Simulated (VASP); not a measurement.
# Settings for HfO₂: energy difference of two geometries

HfO₂, Fm-3m (no. 225), 3 atoms in the cell. MS2, energy difference of two geometries; PAW potentials Hf_pv, O (PBE set). VASP 6.6.1.

Wanted: energy difference within 0.5 meV/atom.

What the run is for: energy difference; Second geometry: volume scaled by 0.96.

The series start from Plane-wave cutoff (eV): 520; k-point mesh: 8 × 8 × 8; Precision mode (PREC): Accurate; Electronic threshold (eV): 1e-6; Aspherical gradient terms in the spheres (LASPH): yes; Electronic algorithm: ALGO=Normal. Each series keeps the choices made before it, and each single choice may use up half of a tolerance. Times cover all steps of a run.

## Plane-wave cutoff (eV)

| Plane-wave cutoff (eV) | Energy difference (meV/atom) | Time (s) |
|---|---|---|
| 320 | -27.52 | 63 |
| 400 | -22.36 | 53 |
| 460 | -22.69 | 114 |
| 520 | -22.63 | 116 |
| 600 | -22.94 | 135 |
| 700 | -23.12 | 90 |
| 840 (reference) | -23.06 | 166 |

## k-point mesh

| k-point mesh | Energy difference (meV/atom) | Time (s) |
|---|---|---|
| 3 × 3 × 3 | -22.70 | 57 |
| 4 × 4 × 4 | -23.07 | 59 |
| 5 × 5 × 5 | -22.97 | 84 |
| 6 × 6 × 6 | -22.90 | 120 |
| 8 × 8 × 8 | -22.94 | 135 |
| 9 × 9 × 9 | -22.93 | 210 |
| 12 × 12 × 12 | -22.91 | 337 |
| 15 × 15 × 15 (reference) | -22.91 | 511 |

## Precision mode (PREC)

| Precision mode (PREC) | Energy difference (meV/atom) | Time (s) |
|---|---|---|
| SingleN | -22.42 | 30 |
| Normal | -22.69 | 42 |
| Accurate (reference) | -22.70 | 57 |

## Electronic threshold (eV)

| Electronic threshold (eV) | Energy difference (meV/atom) | Time (s) |
|---|---|---|
| 0.001 | -22.75 | 23 |
| 0.0001 | -22.68 | 28 |
| 1e-5 | -22.69 | 31 |
| 1e-6 | -22.69 | 42 |
| 1e-7 (reference) | -22.69 | 35 |

## Aspherical gradient terms in the spheres (LASPH)

| Aspherical gradient terms in the spheres (LASPH) | Energy difference (meV/atom) | Time (s) |
|---|---|---|
| yes | -22.75 | 23 |
| no | -22.73 | 11 |

## Electronic algorithm

| Electronic algorithm | Energy difference (meV/atom) | Time (s) |
|---|---|---|
| ALGO=Normal | -22.73 | 11 |
| ALGO=Fast | -22.65 | 16 |
| ALGO=VeryFast | -22.70 | 17 |
| ALGO=All ISEARCH=1 | -22.66 | 13 |
| ALGO=All ISEARCH=0 | -22.66 | 13 |
| ALGO=Damped TIME=0.4 | -22.63 | 14 |
| ALGO=Damped TIME=0.1 | -22.72 | 20 |

## Question

The rows run from the loosest to the tightest (no order: aspherical gradient terms in the spheres, electronic algorithm). For each series: choose the loosest value from which every tighter one stays within half of the tolerance; where there is no order, keep the first row unless others stay within half of the tolerance and take at least 30 % less time, and then take the fastest.

## Answer

- Plane-wave cutoff (eV): 600
- k-point mesh: 3 × 3 × 3
- Precision mode (PREC): Normal
- Electronic threshold (eV): 0.001
- Aspherical gradient terms in the spheres (LASPH): no
- Electronic algorithm: ALGO=Normal

- Plane-wave cutoff (eV): the chosen value ran slower here than the next tighter one.

## All choices together

| Input | Energy difference (meV/atom) | Time (s) |
|---|---|---|
| the program's defaults (naive) | -21.04 | 11 |
| chosen settings | -22.73 | 11 |
| reference settings throughout | -23.05 | 561 |

The tolerance is met.

## The input

INCAR:
```
ALGO     = Normal         # electronic algorithm
EDIFF    = 0.001          # SCF threshold, eV
EFERMI   = MIDGAP       
ENCUT    = 600            # plane-wave cutoff, eV
GGA_COMPAT= F            
ISIF     = 2              # what is computed and relaxed
ISMEAR   = 0              # smearing method
KPAR     = 2            
LASPH    = F              # aspherical terms in the spheres
LCHARG   = F              # write CHGCAR
LMIXTAU  = T            
LREAL    = F              # projectors in reciprocal space
LWAVE    = F              # write WAVECAR
METAGGA  = MS2            # meta-GGA
NELM     = 120            # most SCF steps
PREC     = Normal         # precision mode
SIGMA    = 0.03           # smearing width, eV
```

KPOINTS:
```
Automatic mesh
0
Gamma
  3 3 3
  0 0 0
```

POSCAR.step1:
```
HfO2
1.0
    0.0000000000      2.5575000000      2.5575000000
    2.5575000000      0.0000000000      2.5575000000
    2.5575000000      2.5575000000      0.0000000000
Hf O
1 2
Direct
    0.0000000000      0.0000000000      0.0000000000
    0.7500000000      0.7500000000      0.7500000000
    0.2500000000      0.2500000000      0.2500000000
```

POSCAR.step2:
```
HfO2
1.0
    0.0000000000      2.5229349520      2.5229349520
    2.5229349520      0.0000000000      2.5229349520
    2.5229349520      2.5229349520      0.0000000000
Hf O
1 2
Direct
    0.0000000000      0.0000000000      0.0000000000
    0.7500000000      0.7500000000      0.7500000000
    0.2500000000      0.2500000000      0.2500000000
```

Commands (each step's output is kept before the next begins):
```
cat potpaw_PBE.64/Hf_pv/POTCAR potpaw_PBE.64/O/POTCAR > POTCAR
cp POSCAR.step1 POSCAR
mpirun -np 2 vasp_std > vasp.out
cp POSCAR.step2 POSCAR
mpirun -np 2 vasp_std > vasp.out
```

The chosen input took VASP 6.6.1 11 s on 2 cores (Intel Xeon Platinum 8488C (Sapphire Rapids)), a shared host.

## An input that fails: tetrahedra on too few k points

VASP's message: IBZKPT: tetrahedron method fails for NKPT<4. NKPT = 1.

k mesh: 8 × 8 × 8 becomes 1 × 1 × 1.

Changes against the starting input:
```
- ISMEAR = 0
- NELM = 120
- KPAR = 2
+ ISMEAR = -5
+ NELM = 53
```
